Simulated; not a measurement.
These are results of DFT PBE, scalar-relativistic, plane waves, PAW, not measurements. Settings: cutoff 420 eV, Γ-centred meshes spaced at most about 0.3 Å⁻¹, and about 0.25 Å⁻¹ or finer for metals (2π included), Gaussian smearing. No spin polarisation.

These are static total energies at zero pressure.

Two forms of Al₂SiF₂ were relaxed alike.

1.

```cif
data_structure
_symmetry_space_group_name_H-M 'Cmcm'
_symmetry_Int_Tables_number 63
_cell_length_a 5.0115
_cell_length_b 12.9349
_cell_length_c 4.9792
_cell_angle_alpha 90.000
_cell_angle_beta 90.000
_cell_angle_gamma 90.000
_cell_volume 322.76
loop_
_atom_site_label
_atom_site_type_symbol
_atom_site_symmetry_multiplicity
_atom_site_Wyckoff_symbol
_atom_site_fract_x
_atom_site_fract_y
_atom_site_fract_z
_atom_site_occupancy
Al1 Al 4 a 0.00000 0.00000 0.00000 1
Al2 Al 4 c 0.50000 0.29691 0.75000 1
Si1 Si 4 b 0.50000 0.00000 0.00000 1
F1 F 8 d 0.75000 0.25000 0.00000 1
```

2.

```cif
data_structure
_symmetry_space_group_name_H-M 'C2/m'
_symmetry_Int_Tables_number 12
_cell_length_a 4.5227
_cell_length_b 15.8255
_cell_length_c 2.7759
_cell_angle_alpha 90.000
_cell_angle_beta 126.985
_cell_angle_gamma 90.000
_cell_volume 158.70
loop_
_atom_site_label
_atom_site_type_symbol
_atom_site_symmetry_multiplicity
_atom_site_Wyckoff_symbol
_atom_site_fract_x
_atom_site_fract_y
_atom_site_fract_z
_atom_site_occupancy
Al1 Al 4 g 0.00000 0.59057 0.00000 1
Si1 Si 2 a 0.00000 0.00000 0.00000 1
F1 F 4 h 0.00000 0.67186 0.50000 1
```

Question: Which would you expect to be lower, and how large is the difference?

Answer: Cell 2 is lower, by 136 meV/atom. Cell 1 has space group Cmcm (No. 63), 16.1 Å³/atom and no gap on its mesh; cell 2 has space group C2/m (No. 12), 15.9 Å³/atom and no gap. The shortest distance is 1.87 Å (Al–F) in cell 1 and 1.89 Å (Al–F) in cell 2. Cell 1 holds Si–Si chains (shortest 2.49 Å); in cell 2 the shortest Si–Si distance is 2.78 Å, near bonding range too. In cell 1, around Al on a site of symmetry 2/m lie 2 Al at 2.49 Å, 2 Si at 2.51 Å and 2 Al at 2.91 Å; Si is surrounded by 2 Si at 2.49 Å and 2 Al at 2.51 Å; F has 2 Al at 1.87 Å; 1 more site not described. In cell 2, around Al lie 2 F at 1.89 Å and 4 Si at 2.68–2.71 Å; around Si lie 8 Al at 2.68–2.71 Å and 2 Si at 2.78 Å; F is surrounded by 2 Al at 1.89 Å. Both come from invented guesses.

No dispersion correction is applied, so the spacing and binding between layers, chains or molecules are poorly described (C2/m), and this can change margins and order among such cells. The zero gap of C2/m may come from the functional, which often closes small gaps. Cells relaxed within their symmetry can be saddle points.
